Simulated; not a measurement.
Level of theory: DFT PBE, scalar-relativistic, plane waves, PAW. All cells share a 420 eV cutoff and Γ-centred k meshes spaced at most about 0.3 Å⁻¹ (about 0.25 or finer for metals, 2π included). No spin polarisation.

Each guess is relaxed in cell and atoms at zero pressure, on a coarse mesh first where it starts far from rest and then on a converged one. The steps can't lower the symmetry of the start, but it can rise. Energies are static (0 K, no zero-point motion).

Two unrelaxed guesses for HfSi₂N₂:

A.

```cif
data_structure
_symmetry_space_group_name_H-M 'P-3m1'
_symmetry_Int_Tables_number 164
_cell_length_a 3.4237
_cell_length_b 3.4237
_cell_length_c 6.0161
_cell_angle_alpha 90.000
_cell_angle_beta 90.000
_cell_angle_gamma 120.000
_cell_volume 61.07
loop_
_atom_site_label
_atom_site_type_symbol
_atom_site_symmetry_multiplicity
_atom_site_Wyckoff_symbol
_atom_site_fract_x
_atom_site_fract_y
_atom_site_fract_z
_atom_site_occupancy
Hf1 Hf 1 b 0.00000 0.00000 0.50000 1
Si1 Si 2 d 0.66667 0.33333 0.12911 1
N1 N 2 d 0.66667 0.33333 0.77465 1
```

B.

```cif
data_structure
_symmetry_space_group_name_H-M 'P4/mmm'
_symmetry_Int_Tables_number 123
_cell_length_a 3.9744
_cell_length_b 3.9744
_cell_length_c 5.3253
_cell_angle_alpha 90.000
_cell_angle_beta 90.000
_cell_angle_gamma 90.000
_cell_volume 84.12
loop_
_atom_site_label
_atom_site_type_symbol
_atom_site_symmetry_multiplicity
_atom_site_Wyckoff_symbol
_atom_site_fract_x
_atom_site_fract_y
_atom_site_fract_z
_atom_site_occupancy
Hf1 Hf 1 c 0.50000 0.50000 0.00000 1
Si1 Si 2 e 0.00000 0.50000 0.50000 1
N1 N 2 h 0.50000 0.50000 0.38280 1
```

Question: Which guess leads to the lower structure, and by how much?

Answer: A ends lower, by 1.27 eV/atom. A: P-3m1 at 12.2 Å³/atom → P-3m1 at 15.1 Å³/atom; B: P4/mmm at 16.8 Å³/atom → P4/mmm at 19.8 Å³/atom. The shortest distance is 1.78 Å (Si–N) in the end of A and 1.32 Å (N–N) in the end of B. The end of B holds N–N pairs (shortest 1.32 Å); in the end of A the shortest N–N distance is 2.90 Å. End of A. Conventional cell: a = 2.903 Å, c = 10.336 Å. Hf has 6 Hf at 2.90 Å and 6 Si at 3.11 Å; Si is surrounded by 3 N at 1.78 Å, 6 Si at 2.90 Å and 3 Hf at 3.11 Å; around N lie 3 Si at 1.78 Å. End of B. Conventional cell: a = 4.314 Å, c = 5.319 Å. Hf has 2 N at 2.00 Å; Si is surrounded by 4 N at 2.26 Å; around N lie 1 N at 1.32 Å, 1 Hf at 2.00 Å and 4 Si at 2.26 Å.

Ends held by symmetry can be saddle points. No dispersion correction is applied, so the spacing and binding between layers, chains or molecules are poorly described (P-3m1), and this can change margins and order among such cells. Spin–orbit coupling, which can matter for Hf, is left out.
